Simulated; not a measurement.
GeSe (wurtzite), relaxed with r2SCAN: 3 runs, each a calculation of independent-particle optics. It is hexagonal, P6_3mc (No. 186); conventional cell a = 4.759 Å, c = 5.831 Å, 28.59 Å³ an atom. Ge has 4 Se at 2.56–2.77 Å; Se has 4 Ge at 2.56–2.77 Å. (Calculated; spin-unpolarised; the phase may be known or hypothetical.)

```yaml
crystal:
  lattice:
    - [4.75909, 0.00000, 0.00000]
    - [-2.37954, 4.12149, 0.00000]
    - [0.00000, 0.00000, 5.83068]
  atoms:
    - { symbol: Ge, position: [0.33333, 0.66667, 0.96820] }
    - { symbol: Ge, position: [0.66667, 0.33333, 0.46820] }
    - { symbol: Se, position: [0.33333, 0.66667, 0.40680] }
    - { symbol: Se, position: [0.66667, 0.33333, 0.90680] }
```

On meshes this coarse, single peaks can be features of the mesh. No local fields, no excitons; the zone sum runs over the cells of the mesh, and ε∞ includes the bands left out of the spectrum. Up to four peaks are listed, those above 15 % of the tallest and inside the complete range; the four can differ from row to row.

| functional | k mesh | broadening (eV) | scissors (eV) | range (eV) | direct gap on the mesh before scissors (eV) | ε∞ xx | ε∞ yy | ε∞ zz | complete up to (eV) | tallest peaks of mean ε₂ (eV) |
| --- | --- | --- | --- | --- | --- | --- | --- | --- | --- | --- |
| r2SCAN | 6×6×4 | 0.1 | 0.00 | 0–12 | 1.53 | 12.60 | 12.60 | 14.47 | 12.0 | 2.00 2.45 3.30 3.90 |
| PBE | 6×6×4 | 0.1 | 0.37 (to HSE06) | 0–12 | 1.39 | 12.30 | 12.30 | 14.96 | 12.0 | 2.25 2.60 3.40 3.90 |

Task: Estimate from these rows what the further settings give.
```json
{"functional": "PBE", "k mesh": "6×6×4", "broadening (eV)": "0.1", "scissors (eV)": "0.00", "range (eV)": "0–12"}
```

Result:

| functional | k mesh | broadening (eV) | scissors (eV) | range (eV) | direct gap on the mesh before scissors (eV) | ε∞ xx | ε∞ yy | ε∞ zz | complete up to (eV) | tallest peaks of mean ε₂ (eV) |
| --- | --- | --- | --- | --- | --- | --- | --- | --- | --- | --- |
| PBE | 6×6×4 | 0.1 | 0.00 | 0–12 | 1.39 | 13.71 | 13.71 | 16.86 | 12.0 | 1.85 2.20 3.05 3.55 |

The fundamental gap is indirect (0.93 eV with PBE on 6×6×4); the table holds the direct one.

Spin-orbit coupling is left out.

Cost: 3 timed runs behind this (inputs of 4 atoms) took 57 to 75 s of wall time each, on 4 threads of Arm Neoverse V2. Launch command: `dft run input.yaml --threads 4 --pin off --max-ram 3686MiB --backend cpu --events-out ev --progress --plain --runs-dir out`. The hosts were shared, and the program was a development build.
